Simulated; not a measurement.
An input:

```yaml
crystal:
  lattice:
    - [2.7013333996, 0.0, 0.0]
    - [-1.3506666998, 2.3394233482, 0.0]
    - [0.0, 0.0, 4.5535026497]
  atoms:
    - { symbol: Si, position: [0.3333333333, 0.6666666667, 0.25] }
    - { symbol: Si, position: [0.6666666667, 0.3333333333, 0.75] }
hamiltonian:
  xc: pbe
  pseudopotentials:
    kind: paw_fr
    paw:
      Si: "pseudopotentials/Si.paw"
basis:
  ecutwfc: 420
  fft_grid_basis: typed
kpoints:
  mp_grid: { grid: [13, 13, 7], shift: [0, 0, 0] }
magnetization:
  noncollinear: true
  spin_orbit: true
scf:
  occupations: { method: fermi_dirac, width: 0.1 }
```

Output

```
Engine: dft, x86_64-unknown-linux-gnu
Pseudopotentials: kind: paw_fr
Pseudopotential: Si, paw_fr, valence charge 4, recommended cutoff 420 eV (normal) 
Functional definition: PBE
  parameter kappa = 0.804
  parameter beta = 0.06672455060314922
  exchange = pbe_x(kappa = kappa, mu = beta*pi^2/3)
  correlation = pbe_c(beta = beta)
non-collinear run that drives no moment, with spin-orbit: no starting moment large enough to seed its density (crystal.atoms[].spin), no starting occupations that ask for one, no magnetisation constraint and no magnetic field, so the semilocal B_xc is pinned to zero
Crystal: 2 atoms, lattice volume = 28.776 Å³
Basis set: ecut = 420 eV, 549 PW (Γ)
Bands: 16, of which v1, the nominal top of the filled ones, is band 8 counted from 1 (7 counted from 0)
Symmetry: 24 space group operations + 24 with time reversal
Magnetic group: BNS 194.264 (UNI 1494), of the structure as read, at distance tolerance 3.1e-5 Å
k-points: 84 of 1183
Projection manifold: j_resolved (fully-relativistic pseudo-atomic orbitals)
Non-local potential: Si, projectors of the file, l = 0: 2, l = 1: 4, l = 2: 4
PAW form: soft (Blöchl's): semilocal exchange-correlation on the pseudo side does not see the compensation charge
PAW one-centre angular grid: Si, 110 points (default); XC on 64 Gauss nodes
Initial density: superposition of atomic densities (chi_scale 0.1, normalization cell)
Initial wavefunctions: pseudopotential atomic-orbital guess
Functional: x = pbe(κ = 0.804, μ = 0.2195149727645171), c = pbe(β = 0.06672455060314922)
SCF iter   1: F=—  HF=-1270.654598 eV  |F-HF|=—  |Δ(HF+E_count)|=         —  Δρ=2.09e-2  dr2=1.12e-1  dr2_m=0.00e0 (ungated)  ethr=3.10e-3  |M|=0.00e0 ∫|m|=0.00e0 μB  |m|>n=0.0e0 m-floor=0.0e0 τ_xc=0.0e0  β_m=0.30  ⟨swp⟩=6.3  Hψ=4753  notcnv=0  defer=4
SCF iter   2: F=—  HF=-1270.641484 eV  |F-HF|=—  |Δ(HF+E_count)|=   1.31e-2  Δρ=1.62e-2  dr2=6.84e-2  dr2_m=0.00e0 (ungated)  ethr=1.40e-3  |M|=0.00e0 ∫|m|=0.00e0 μB  |m|>n=0.0e0 m-floor=0.0e0 τ_xc=0.0e0  β_m=0.62  ⟨swp⟩=1.0  Hψ=1008  notcnv=0  defer=12
SCF iter   3: F=—  HF=-1270.619248 eV  |F-HF|=—  |Δ(HF+E_count)|=   2.22e-2  Δρ=5.97e-4  dr2=8.91e-5  dr2_m=0.00e0 (ungated)  ethr=8.55e-4  |M|=0.00e0 ∫|m|=0.00e0 μB  |m|>n=0.0e0 m-floor=0.0e0 τ_xc=0.0e0  β_m=0.78  ⟨swp⟩=3.0  Hψ=1152  notcnv=0  defer=14
SCF iter   4: F=—  HF=-1270.619118 eV  |F-HF|=—  |Δ(HF+E_count)|=   1.30e-4  Δρ=6.14e-5  dr2=3.38e-7  dr2_m=0.00e0 (ungated)  ethr=1.11e-6  |M|=0.00e0 ∫|m|=0.00e0 μB  |m|>n=0.0e0 m-floor=0.0e0 τ_xc=0.0e0  β_m=0.88  ⟨swp⟩=2.4  Hψ=920  notcnv=0  defer=22
SCF iter   5: F=-1270.619114 eV  HF=-1270.619114 eV  |F-HF|=2.29e-10  |Δ(HF+E_count)|=   4.27e-6  Δρ=5.23e-6  dr2=5.93e-9  dr2_m=0.00e0 (ungated)  ethr=1.25e-9  |M|=0.00e0 ∫|m|=0.00e0 μB  |m|>n=0.0e0 m-floor=0.0e0 τ_xc=0.0e0  ⟨swp⟩=2.5  Hψ=1354  notcnv=0
SCF 1 converged in 5 iterations: F = -1270.619114 eV  dr2 = 5.93e-9
SCF converged after 5 iterations
Magnetization: |M| = 0.0000 μB,  M = (+0.0000, +0.0000, +0.0000) μB
Absolute magnetization: 0.0000 μB (∫|m|)
  site 0: m = (+0.0000, +0.0000, +0.0000) μB, |m| = 0.0000 μB  (R = 1.11 Å)
  site 1: m = (+0.0000, +0.0000, +0.0000) μB, |m| = 0.0000 μB  (R = 1.11 Å)
Free energy (F): -1270.619114 eV
Harris-Foulkes:  -1270.619114 eV  (|F-HF|=2.29e-10)
Internal energy: -1270.596045 eV  (E = F + TS)
E sigma→0 (E₀):  -1270.607579 eV
Entropy (-TS):   -0.023069 eV (-11.534 meV/atom)
Fermi energy:    10.794397 eV
--- Per-component energies (eV) ---
  E_band       = 40.613916
  E_kinetic    = 82.215723
  E_local      = 5.710934  (includes V_loc(G=0)·N_el)
  E_nonlocal   = 50.622450
  E_hartree    = 0.837697
  E_xc         = -112.155106
  E_vxc        = -95.832350  (∫ρ·V_xc dr)
  E_paw        = -1024.278279  (= ΣΔE_a)
  E_vpaw       = -3.778301  (= ΣTr[D̂ρ^β])
  E_aug_tail   = 0.000015  (compensation charges beyond the density's cutoff)
  E_ewald      = -273.549479
  E_smearing   = -0.023069  (= −TS)
  E_closure    = 0.000000  (closes the sum)
  Σ components = -1270.619114   (vs F -1270.619114, Δ=0.00e0)
```

Cost: the run behind this (2 atoms in its input) took 5.3 s on one thread (processor not recorded). The program was a development build.
